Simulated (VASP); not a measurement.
Here is a VASP 6.6.1 calculation.

INCAR

```
PREC     = Accurate       # precision mode
ENCUT    = 520            # plane-wave cutoff, eV
EDIFF    = 1E-6           # SCF threshold, eV
ISMEAR   = 0              # smearing method
SIGMA    = 0.01           # smearing width, eV
LREAL    = False          # projectors in reciprocal space
LASPH    = True           # aspherical terms in the spheres
NELM     = 100            # most SCF steps
ALGO     = Normal         # electronic algorithm
ISIF     = 2              # what is computed and relaxed
LWAVE    = False          # write WAVECAR
LCHARG   = True           # write CHGCAR
GGA      = PS             # functional
LELF     = True           # ELF
LVHAR    = True         
NBANDS   = 20             # bands
```

Contents of KPOINTS:

```
regular mesh
0
Gamma
  6 6 6
```

File POSCAR:

```
PbSe2
1.0
    2.0031690710      1.1565302024      5.6709847958
   -2.0031690710      1.1565302024      5.6709847958
    0.0000000000     -2.3130604048      5.6709847958
Pb Se
1 2
Direct
   -0.0012838214     -0.0012838214     -0.0012838214
    0.4398041772      0.4398041772      0.4398041772
    0.2281463109      0.2281463109      0.2281463109
```

Potentials or basis: VASP PAW PBE potentials, release 64 (Pb_d, Se).

Run with:

```sh
$ cat potpaw_PBE.64/Pb_d/POTCAR potpaw_PBE.64/Se/POTCAR > POTCAR
$ mpirun -np 1 vasp_std > vasp.out
```

Q: Predict the largest force.

A: 0.231 eV/Å.

Q: What does it give for the band gap on the k mesh?

A: None (metal or under the smearing width).

Q: Estimate the pressure.

A: -0.8 GPa.

Stress tensor (GPa, compression positive):
```
-0.70  0.00  0.00
 0.00 -0.70  0.00
 0.00  0.00 -1.04
```

Caveat: the PAW data sets were made with another functional, which shifts forces and pressure a little. The run has no spin-orbit coupling, so splittings on Pb are missing.

The PBEsol single point behind this (3 atoms in its input) took 62 s of wall time on one MPI rank of Intel Xeon 6975P-C (Granite Rapids). The host was shared, so the time is rough.
